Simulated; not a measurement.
## HgSe (F-43m)

Theory: DFT PBE, scalar-relativistic, plane waves, PAW.

Cutoff 420 eV; k points 18×18×18 on the computed 2-atom cell (Γ-centred); Gaussian smearing, width 0.10 eV; no spin polarisation.

The structure is relaxed at this level of theory with its symmetry kept, and needn't be the ground state of this composition.

```cif
data_structure
_symmetry_space_group_name_H-M 'F-43m'
_symmetry_Int_Tables_number 216
_cell_length_a 6.2601
_cell_length_b 6.2601
_cell_length_c 6.2601
_cell_angle_alpha 90.000
_cell_angle_beta 90.000
_cell_angle_gamma 90.000
_cell_volume 245.32
loop_
_atom_site_label
_atom_site_type_symbol
_atom_site_symmetry_multiplicity
_atom_site_Wyckoff_symbol
_atom_site_fract_x
_atom_site_fract_y
_atom_site_fract_z
_atom_site_occupancy
Hg1 Hg 4 c 0.75000 0.75000 0.25000 1
Se1 Se 4 b 0.00000 0.50000 0.00000 1
```

- Space group: F-43m (No. 216)
- Volume per atom: 206.9 bohr³
- Formation energy from the elements' standard states (uncorrected): -0.219 eV/atom
- Kohn–Sham band gap: zero, with almost no states at the Fermi level
- Density of states at the Fermi level: 0.0 states/eV per cell
- Orbital (Löwdin) character within 0.5 eV of the Fermi level: Se 4p 84 %, Hg 5d 11 %
- Bader charge by site (e): Hg (1 in the cell) 0.37, Se (1 in the cell) -0.37

Spin-orbit coupling is left out, which matters for the bands of heavy elements.

The cell was reached from a generator's guess, though it ends in a space group that the Crystallography Open Database lists for this formula. Löwdin shares on free-atom orbitals overweight diffuse shells.

Wall-clock times with 2 atoms in the input, where recorded: PBE single point, 2.7 min; PBE cell relaxation, 3.9 min. They ran on one thread of Arm Neoverse V1. Launch command: `dft run input.yaml --threads 1 --pin off --max-ram 2560MiB --backend cpu --events-out ev --progress --plain --runs-dir out`. The times give a sense of scale, and aren't a controlled comparison. The hosts were shared, and the program was a development build.
